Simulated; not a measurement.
An input:

```yaml
crystal:
  lattice:
    - [-1.5179840853, 1.5179840853, 1.5179840853]
    - [1.5179840853, -1.5179840853, 1.5179840853]
    - [1.5179840853, 1.5179840853, -1.5179840853]
  atoms:
    - { symbol: Os, position: [0.0, 0.0, 0.0] }
hamiltonian:
  xc: pbe
  pseudopotentials:
    kind: paw
    paw:
      Os: "pseudopotentials/Os.paw"
basis:
  ecutwfc: 420
  fft_grid_basis: typed
kpoints:
  mp_grid: { grid: [14, 14, 14], shift: [0, 0, 0] }
magnetization:
  spin_polarized: false
scf:
  occupations: { method: fermi_dirac, width: 0.1 }
relax:
  max_steps: 60
  f_tol: 0.01
  cell: {}
output:
  write_density: true
  write_potential: true
  elf: true
  volumetric_format: npy
```

Output

```
Engine: dft, x86_64-unknown-linux-gnu
Pseudopotentials: kind: paw
Pseudopotential: Os, paw, valence charge 16, recommended cutoff 420 eV (normal) 
Functional definition: PBE
  parameter kappa = 0.804
  parameter beta = 0.06672455060314922
  exchange = pbe_x(kappa = kappa, mu = beta*pi^2/3)
  correlation = pbe_c(beta = beta)
Crystal: 1 atoms, lattice volume = 13.991 Å³
Basis set: ecut = 420 eV, 249 PW (Γ), exchange–correlation on 36×36×36 points (8 copies of the dense FFT grid, shifted against one another)
Bands: 12, of which v1, the nominal top of the filled ones, is band 8 counted from 1 (7 counted from 0)
Symmetry: 48 space group operations
Space group: Im-3m (ITA 229), of the structure as read, at distance tolerance 2.4e-5 Å
k-points: 104 of 2744
Non-local potential: Os, projectors of the file, l = 0: 3, l = 1: 2, l = 2: 2, l = 3: 1
PAW form: soft (Blöchl's): semilocal exchange-correlation on the pseudo side does not see the compensation charge
PAW one-centre angular grid: Os, 590 points (default); XC on 64 Gauss nodes
Initial density: superposition of atomic densities (neutral atoms: chi_scale 0, normalization atom), corrected by the library's trained network
Initial wavefunctions: pseudopotential atomic-orbital guess
Functional: x = pbe(κ = 0.804, μ = 0.2195149727645171), c = pbe(β = 0.06672455060314922)
SCF iter   1: F=—  HF=-11383.627778 eV  |F-HF|=—  |Δ(HF+E_count)|=         —  Δρ=6.54e-3  dr2=2.45e-3  ethr=1.77e-3  ⟨swp⟩=5.0  Hψ=6255  notcnv=0
SCF iter   2: F=—  HF=-11383.627151 eV  |F-HF|=—  |Δ(HF+E_count)|=   6.28e-4  Δρ=2.92e-3  dr2=2.14e-4  ethr=1.53e-5  ⟨swp⟩=2.5  Hψ=2689  notcnv=0
SCF iter   3: F=—  HF=-11383.627374 eV  |F-HF|=—  |Δ(HF+E_count)|=   2.23e-4  Δρ=1.03e-3  dr2=2.49e-5  ethr=1.34e-6  ⟨swp⟩=1.0  Hψ=1248  notcnv=0
SCF iter   4: F=—  HF=-11383.627409 eV  |F-HF|=—  |Δ(HF+E_count)|=   3.48e-5  Δρ=4.32e-5  dr2=5.78e-8  ethr=1.56e-7  ⟨swp⟩=2.5  Hψ=1640  notcnv=0
iter 5 did not close the SCF: its close was put off for the readings that it lacked (scf_convergence_deferred on its scf_iter line)
SCF iter   5: F=-11383.627409 eV  HF=-11383.627409 eV  |F-HF|=6.78e-10  |Δ(HF+E_count)|=   7.50e-8  Δρ=3.30e-6  dr2=1.12e-9  ethr=3.61e-10  ⟨swp⟩=2.7  Hψ=2223  notcnv=0
SCF iter   6: F=-11383.627409 eV  HF=-11383.627409 eV  |F-HF|=1.82e-12  |Δ(HF+E_count)|=  3.55e-10  Δρ=2.62e-7  dr2=3.80e-12  ethr=6.97e-12  ⟨swp⟩=3.9  Hψ=5818  notcnv=0
SCF 1 converged in 6 iterations: F = -11383.627409 eV  dr2 = 3.80e-12
relax step   1: F+E_penalty+E_count = -11383.62740884 eV  Δ(F+E_penalty+E_count) = +0.000e0 eV  max|allowed force component| = 0.000e0 eV/Å  Δτ_max = 0.0000 Å  P = +22.149 GPa  Ω = 13.991 Å³  (6 SCF iters, accepted)
...
iter 1 solved again at ethr=8.90e-8 eV; its pass at ethr=3.10e-3 eV (dr2=1.42e-5 eV) is discarded
SCF iter   1: F=—  HF=-11383.679574 eV  |F-HF|=—  |Δ(HF+E_count)|=         —  Δρ=5.47e-4  dr2=1.39e-6  ethr=8.90e-8  ⟨swp⟩=2.9  Hψ=9463  notcnv=0
SCF iter   2: F=—  HF=-11383.679625 eV  |F-HF|=—  |Δ(HF+E_count)|=   5.11e-5  Δρ=2.72e-4  dr2=3.23e-7  ethr=8.69e-9  ⟨swp⟩=1.0  Hψ=1258  notcnv=0
SCF iter   3: F=—  HF=-11383.679640 eV  |F-HF|=—  |Δ(HF+E_count)|=   1.53e-5  Δρ=1.29e-5  dr2=1.26e-8  ethr=2.02e-9  ⟨swp⟩=1.1  Hψ=1292  notcnv=0
SCF iter   4: F=—  HF=-11383.679640 eV  |F-HF|=—  |Δ(HF+E_count)|=   1.26e-8  Δρ=3.14e-6  dr2=1.28e-10  ethr=7.89e-11  ⟨swp⟩=2.3  Hψ=1903  notcnv=0
SCF iter   5: F=-11383.679640 eV  HF=-11383.679640 eV  |F-HF|=7.28e-12  |Δ(HF+E_count)|=   1.69e-9  Δρ=3.16e-7  dr2=3.57e-12  ethr=1.00e-12  ⟨swp⟩=4.8  Hψ=4499  notcnv=0
SCF 6 converged in 5 iterations: F = -11383.679640 eV  dr2 = 3.57e-12
relax step   6: F+E_penalty+E_count = -11383.67964037 eV  Δ(F+E_penalty+E_count) = -3.545e-4 eV  max|allowed force component| = 0.000e0 eV/Å  Δτ_max = 0.0000 Å  P = -0.037 GPa  Ω = 14.790 Å³  stress off target by 3.66e-2 GPa  SCF on the basis re-selected at this cell (its energy is not comparable with the rows above)  (5 SCF iters)
basis re-selected at this cell: Δ(F+E_penalty+E_count) = -3.545e-4 eV, ΔP = -0.038 GPa vs the last step (what re-selecting the basis moved, of the pressure what is left beyond the Pulay correction that the steps carried, after the strain that the cell walked since its last selection, with what the two solves' SCF thresholds leave and, on support functions, any second-order correction that the steps lacked; it is no measure of the basis error at this ecutwfc). This SCF's stress stands 3.66e-2 GPa from its target on what of the cell is left free (relax.cell.stress_tol is 5.00e-2 GPa) and its largest allowed force component is 0.00e0 eV/Å (relax.f_tol is 1.00e-2 eV/Å): within both
SCF converged after 5 iterations
Free energy (F): -11383.679640 eV
Harris-Foulkes:  -11383.679640 eV  (|F-HF|=7.28e-12)
Internal energy: -11383.630944 eV  (E = F + TS)
E sigma→0 (E₀):  -11383.655292 eV
Entropy (-TS):   -0.048696 eV (-48.696 meV/atom)
Fermi energy:    24.608648 eV
--- Per-component energies (eV) ---
  E_band       = -86.627382
  E_kinetic    = 562.100514
  E_local      = -839.726298  (includes V_loc(G=0)·N_el)
  E_nonlocal   = -2.022719
  E_hartree    = 342.948923
  E_xc         = -266.238729
  E_vxc        = -283.405063  (∫ρ·V_xc dr)
  E_paw        = -9011.788774  (= ΣΔE_a)
  E_vpaw       = -209.471547  (= ΣTr[D̂ρ^β])
  E_aug_tail   = -0.000072  (compensation charges beyond the density's cutoff)
  E_ewald      = -2168.903790
  E_smearing   = -0.048696  (= −TS)
  E_closure    = 0.000000  (closes the sum)
  Σ components = -11383.679640   (vs F -11383.679640, Δ=0.00e0)
--- Forces (eV/Å), atoms counted from 1 ---
  atom   1  Os     0.00000000    -0.00000000     0.00000000
  max |Σ_I F_I| component: 5.18e-31 eV/Å
--- Stress (GPa, compression-positive) ---
       -0.036594      -0.000000       0.000000
       -0.000000      -0.036594      -0.000000
        0.000000      -0.000000      -0.036594
  P = ⅓ Tr σ = -0.0366 GPa (-0.366 kbar)
--- Band table (eV; the first three rows and the last of 104) ---
  k-point 0: bands = ["-62.0378", "-21.0072", "-21.0072", "-21.0072", "13.8749", "21.3586", "21.3586", "21.3586", "24.5562", "24.5562", "39.8903", "39.8903"]
  k-point 1: bands = ["-62.0336", "-21.0546", "-21.0228", "-21.0072", "14.1147", "21.2373", "21.3433", "21.5776", "24.3838", "24.5629", "40.0539", "40.2758"]
  k-point 2: bands = ["-62.0217", "-21.1862", "-21.0661", "-21.0073", "14.7921", "20.9135", "21.2571", "22.2210", "24.0643", "24.5932", "40.3378", "41.1773"]
  k-point 103: bands = ["-61.8861", "-21.6622", "-21.6622", "-21.6622", "17.4903", "17.4903", "26.9608", "26.9608", "26.9608", "32.2415", "32.2415", "32.2415"]
--- Relaxed structure (5 steps of the walk, 4 accepted, 1 SCFs on fresh bases) ---
  F+E_penalty+E_count = -11383.67964037 eV   max|allowed force component| = 0.000e0 eV/Å   (the final SCF, on the basis selected at the relaxed cell)
  cell:  # Å, volume = 14.7899 Å³
    - [-1.5463272233240672, 1.5463272233240672, 1.5463272233240672]
    - [1.5463272233240672, -1.5463272233240672, 1.5463272233240672]
    - [1.5463272233240672, 1.5463272233240672, -1.5463272233240672]
  atoms:
    - { symbol: Os, position: [0.0, 0.0, 0.0] }
```

Launched by

```sh
dft run input.yaml --threads 1 --pin off --max-ram 3584MiB --backend cpu --events-out ev --progress --plain --runs-dir out
```

On 1 thread of Intel(R) Xeon(R) Platinum 8259CL CPU @ 2.50GHz (Skylake/Cascade Lake) (shared host) this took about 7.7 s of wall time and 7.7 s of CPU time.
